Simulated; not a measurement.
# MgO with iodine replacing O — gradients around a point defect

Defect: iodine replacing O, cell charge +1, 54 atoms; a supercell of MgO (rock salt type, Fm-3m) built from a measured structure from the Crystallography Open Database (COD), with the ions relaxed around the defect (PBE).

```
Mg I O
1.0
     0.00000    6.32550    6.32550
     6.32550    0.00000    6.32550
     6.32550    6.32550    0.00000
Mg I O
27 1 26
Cartesian
  -0.0033 -0.0033 -0.0033
  2.1085 2.1085 -0.3098
  4.2203 4.2203 -0.0033
  2.1085 -0.3098 2.1085
  4.5268 2.1085 2.1085
  6.3171 4.2254 2.1085
  4.2203 -0.0033 4.2203
  6.3171 2.1085 4.2254
  8.4340 4.2254 4.2254
  -0.3098 2.1085 2.1085
  2.1085 4.5268 2.1085
  4.2254 6.3171 2.1085
  2.1085 2.1085 4.5268
  4.2203 4.2203 4.2203
  6.3222 6.3222 4.2203
  4.2254 2.1085 6.3171
  6.3222 4.2203 6.3222
  8.4340 6.3171 6.3171
  -0.0033 4.2203 4.2203
  2.1085 6.3171 4.2254
  4.2254 8.4340 4.2254
  2.1085 4.2254 6.3171
  4.2203 6.3222 6.3222
  6.3171 8.4340 6.3171
  4.2254 4.2254 8.4340
  6.3171 6.3171 8.4340
  8.4340 8.4340 8.4340
  2.1085 2.1085 2.1085
  4.2420 4.2420 2.1085
  6.3005 6.3005 2.1085
  4.2420 2.1085 4.2420
  6.3314 4.2111 4.2111
  8.4340 6.3005 4.2420
  6.3005 2.1085 6.3005
  8.4340 4.2420 6.3005
  10.5366 6.3314 6.3314
  2.1085 4.2420 4.2420
  4.2111 6.3314 4.2111
  6.3005 8.4340 4.2420
  4.2111 4.2111 6.3314
  6.3314 6.3314 6.3314
  8.4340 8.4340 6.4055
  6.3005 4.2420 8.4340
  8.4340 6.4055 8.4340
  10.4625 8.4340 8.4340
  2.1085 6.3005 6.3005
  4.2420 8.4340 6.3005
  6.3314 10.5366 6.3314
  4.2420 6.3005 8.4340
  6.4055 8.4340 8.4340
  8.4340 10.4625 8.4340
  6.3314 6.3314 10.5366
  8.4340 8.4340 10.4625
  10.5366 10.5366 10.5366
```

Atoms are numbered from 1 in the order listed; like atoms form one site, named after its first atom.

The defect sits at fractional position (0.1667, 0.1667, 0.1667).

The numbers come from a DFT calculation (r2SCAN, plane waves and PAW, scalar-relativistic, 500 eV cutoff, Γ-centred 3×3×3 k-points, Fermi–Dirac smearing 0.01 eV, cell charge +1).

V_zz is the principal component of the electric field gradient with the largest magnitude, η = (V_xx − V_yy)/V_zz and C_Q = eQV_zz/h.

Moments used: Q(127I) = -688.2 mb; Q(25Mg) = 199.4 mb; Q(17O) = -25.58 mb.

Question: List the sites by distance from the defect with their parameters.

Answer: The run is not spin-polarised.

| site | atoms alike | distance (Å) | to the next image (Å) | V_zz (10²¹ V/m²) | η | C_Q (MHz) |
| --- | --- | --- | --- | --- | --- | --- |
| I | 1 | 0.00 | 8.95 | 0.00 | – | 0 |
| Mg2 | 6 | 2.42 | 7.43 | -2.11 | 0.00 | -10.2 |
| O29 | 12 | 3.02 | 5.93 | 1.98 | 1.00 | -1.22 |
| Mg1 | 8 | 3.66 | 6.32 | 0.10 | 0.00 | 0.494 |
| O42 | 6 | 4.30 | 6.64 | -1.26 | 0.00 | 0.782 |
| Mg6 | 12 | 4.71 | 4.71 | 0.36 | 0.43 | 1.74 |
| O32 | 8 | 5.16 | 5.16 | 0.097 | 0.00 | -0.060 |
| Mg27 | 1 | 6.33 | 6.33 | 0.00 | – | 0 |

In the pure host every site is cubic and has no gradient, so all of these come from the defect and its images.

The impurity has 6 Mg at 2.42 Å.

The defect repeats with the cell of 54 atoms, so it feels its images. Mg6, O32 and Mg27 lie about as near to a second image as to the first, so V_zz and η there (zeros too) aren't those beside a lone defect. The relaxation keeps the site symmetry m-3m of the start, so the impurity can't leave its site; a start off the site could end lower. A uniform background compensates the cell's charge. Without spin–orbit coupling the gradients at and beside I can be off by some per cent, at some sites by more. The cell keeps the host's lattice, and with the defect in it the r2SCAN pressure is 10 GPa (in a charged cell this depends on the convention for the mean potential). Where η is near 1 the sign of V_zz means little.

The run took 2.9 min of wall time (2.9 min of CPU time) and 2.6 GiB at its peak, on 1 thread of Arm Neoverse V1 (aarch64; 8 cores open to the job, memory cap 3.0 GiB, no GPU), a shared host with a load of 0.4 a core.
